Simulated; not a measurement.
input.yaml

```yaml
crystal:
  lattice:
    - [0.0, 1.994171228, 1.994171228]
    - [1.994171228, 0.0, 1.994171228]
    - [1.994171228, 1.994171228, 0.0]
  atoms:
    - { symbol: Mo, position: [0.0, 0.0, 0.0] }
hamiltonian:
  xc: r2scan
  pseudopotentials:
    kind: paw
    paw:
      Mo: "pseudopotentials/Mo.paw"
basis:
  ecutwfc: 500
  fft_grid_basis: typed
kpoints:
  mp_grid: { grid: [22, 22, 22], shift: [0, 0, 0] }
magnetization:
  spin_polarized: false
scf:
  occupations: { method: fermi_dirac, width: 0.1 }
```

Terminal output

```
Engine: dft, x86_64-unknown-linux-gnu
Pseudopotentials: kind: paw
Pseudopotential: Mo, paw, valence charge 14, recommended cutoff 500 eV (meta_gga) 
Functional definition: r2SCAN
  parameter k0 = 0.174
  parameter k1 = 0.065
  parameter a1 = 4.9479
  exchange = r2scan_x(k0 = k0, k1 = k1, a1 = a1)
  correlation = r2scan_c
Crystal: 1 atoms, lattice volume = 15.861 Å³
Basis set: ecut = 500 eV, 411 PW (Γ), exchange–correlation on 96×96×96 points (64 copies of the dense FFT grid, shifted against one another)
Bands: 11, of which v1, the nominal top of the filled ones, is band 7 counted from 1 (6 counted from 0)
Symmetry: 48 space group operations
Space group: Fm-3m (ITA 225), of the structure as read, at distance tolerance 2.5e-5 Å
k-points: 328 of 10648
Non-local potential: Mo, projectors of the file, l = 0: 3, l = 1: 2, l = 2: 2, l = 3: 1
PAW form: soft (Blöchl's): semilocal exchange-correlation on the pseudo side does not see the compensation charge
PAW frozen core: Mo, regenerated for the run's functional (the file was generated under x = pbe(κ = 0.804, μ = 0.2195149727645171), c = pbe(β = 0.06672455060314922))
PAW one-centre angular grid: Mo, 590 points (default); XC on 160 Gauss nodes
Initial density: superposition of atomic densities (neutral atoms: chi_scale 0, normalization atom), corrected by the library's trained network
Initial wavefunctions: pseudopotential atomic-orbital guess
Functional: x = r2scan, c = r2scan; τ floored in thin density (d = 2e-4 eV/Å³)
SCF iter   1: F=—  HF=-4967.129440 eV  |F-HF|=—  |Δ(HF+E_count)|=         —  Δρ=8.05e-3  dr2=3.66e-3  dr2_τ=1.39e-2  ethr=1.77e-3  ⟨swp⟩=5.0  Hψ=22050  notcnv=0
SCF iter   2: F=—  HF=-4967.131326 eV  |F-HF|=—  |Δ(HF+E_count)|=   1.89e-3  Δρ=3.72e-3  dr2=5.23e-4  dr2_τ=1.03e-4  ethr=2.62e-5  ⟨swp⟩=2.5  Hψ=8573  notcnv=0
SCF iter   3: F=—  HF=-4967.131549 eV  |F-HF|=—  |Δ(HF+E_count)|=   2.23e-4  Δρ=1.03e-3  dr2=4.42e-5  dr2_τ=1.51e-5  ethr=3.73e-6  ⟨swp⟩=1.7  Hψ=3990  notcnv=0
SCF iter   4: F=—  HF=-4967.131571 eV  |F-HF|=—  |Δ(HF+E_count)|=   2.16e-5  Δρ=8.61e-5  dr2=4.39e-7  dr2_τ=6.01e-8  ethr=3.16e-7  ⟨swp⟩=2.3  Hψ=5451  notcnv=0
iter 5 did not close the SCF: its close was put off for the readings that it lacked (scf_convergence_deferred on its scf_iter line)
SCF iter   5: F=-4967.131571 eV  HF=-4967.131571 eV  |F-HF|=1.08e-8  |Δ(HF+E_count)|=   3.43e-7  Δρ=1.84e-5  dr2=1.97e-8  dr2_τ=5.37e-9  ethr=3.14e-9  ⟨swp⟩=2.2  Hψ=5799  notcnv=0
SCF iter   6: F=-4967.131571 eV  HF=-4967.131571 eV  |F-HF|=3.58e-10  |Δ(HF+E_count)|=   1.63e-8  Δρ=3.28e-6  dr2=6.14e-10  dr2_τ=2.04e-10  ethr=1.41e-10  ⟨swp⟩=1.0  Hψ=11266  notcnv=0
SCF 1 converged in 6 iterations: F = -4967.131571 eV  dr2 = 6.14e-10
SCF converged after 6 iterations
Free energy (F): -4967.131571 eV
Harris-Foulkes:  -4967.131571 eV  (|F-HF|=3.58e-10)
Internal energy: -4967.091647 eV  (E = F + TS)
E sigma→0 (E₀):  -4967.111609 eV
Entropy (-TS):   -0.039924 eV (-39.924 meV/atom)
Fermi energy:    20.295677 eV
--- Per-component energies (eV) ---
  E_band       = -70.382099
  E_kinetic    = 440.160735
  E_local      = -794.468590  (includes V_loc(G=0)·N_el)
  E_nonlocal   = 142.916479
  E_hartree    = 262.382641
  E_xc         = -178.272561
  E_vxc        = -256.080611  (∫ρ·V_xc dr)
  E_paw        = -3217.361839  (= ΣΔE_a)
  E_vpaw       = -144.737698  (= ΣTr[D̂ρ^β])
  E_aug_tail   = 0.000004  (compensation charges beyond the density's cutoff)
  E_vtau       = 17.061765  (kinetic-family band-sum trace: ∫τ·v_τ [+ j·A + Jᵃ·Aᵃ] dr)
  E_ewald      = -1622.227313
  E_core_change = -0.221204  (= ΣΔE_core)
  E_smearing   = -0.039924  (= −TS)
  E_closure    = 0.000000  (closes the sum)
  Σ components = -4967.131571   (vs F -4967.131571, Δ=0.00e0)
```

Launched by

```sh
dft run input.yaml --threads 1 --pin off --max-ram 3584MiB --backend cpu --events-out ev --progress --plain --runs-dir out
```

On 1 thread of Intel(R) Xeon(R) Platinum 8259CL CPU @ 2.50GHz (Skylake/Cascade Lake) (shared host) this took about 6.7 s of wall time and 6.7 s of CPU time.
